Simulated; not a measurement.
Computed with DFT PBE, scalar-relativistic, plane waves, PAW. All cells share a 420 eV cutoff and Γ-centred k meshes spaced at most about 0.3 Å⁻¹ (2π included). No spin polarisation.

These are static total energies at zero pressure.

**Question.** Order these relaxed structures of ScAl2N3 by energy, lowest first, with the energy over the lowest of them.
A. Space group P3m1 (No. 156), trigonal, a = 3.153 Å, c = 8.001 Å. Sc has 3 N at 2.03 Å, 3 N at 2.66 Å and 1 Al at 2.71 Å; Al on its first site is surrounded by 4 N at 1.86–1.93 Å; Al on its second site has 4 N at 1.88–1.98 Å and 1 Sc at 2.71 Å; around N on its first site lie 1 Al at 1.86 Å and 3 Sc at 2.03 Å; 2 more sites not described.
B. Space group P6_3mc (No. 186), hexagonal, a = 3.254 Å, c = 15.584 Å. Sc has 3 N at 2.02 Å and 1 N at 2.16 Å; around Al on its first site lie 4 N at 1.91–1.96 Å; Al on its second site is surrounded by 4 N at 1.90–1.95 Å; N on its first site is surrounded by 4 Al at 1.91–1.95 Å; 2 more sites not described.

**Answer.** B (0 meV/atom), A (61 meV/atom). Counting N atoms around Al and Sc (those within 1.25 times the shortest such distance or 1.15 times the sum of covalent radii, 1.27 where that leaves under three; a plus sign parts nearer from farther groups): B has Sc 4, Al 4; A has Sc 3+3, Al 4. Both come from invented guesses. The lowest form computed isn't among them: it has Sc and Al ordered on wurtzite sites, space group Cmc2_1 (No. 36), 11.7 Å³/atom and lies 61 meV/atom below the best shown.

Cells relaxed within their symmetry can be saddle points. Some candidate types were left out of the draw beforehand, so a known form may be missing.
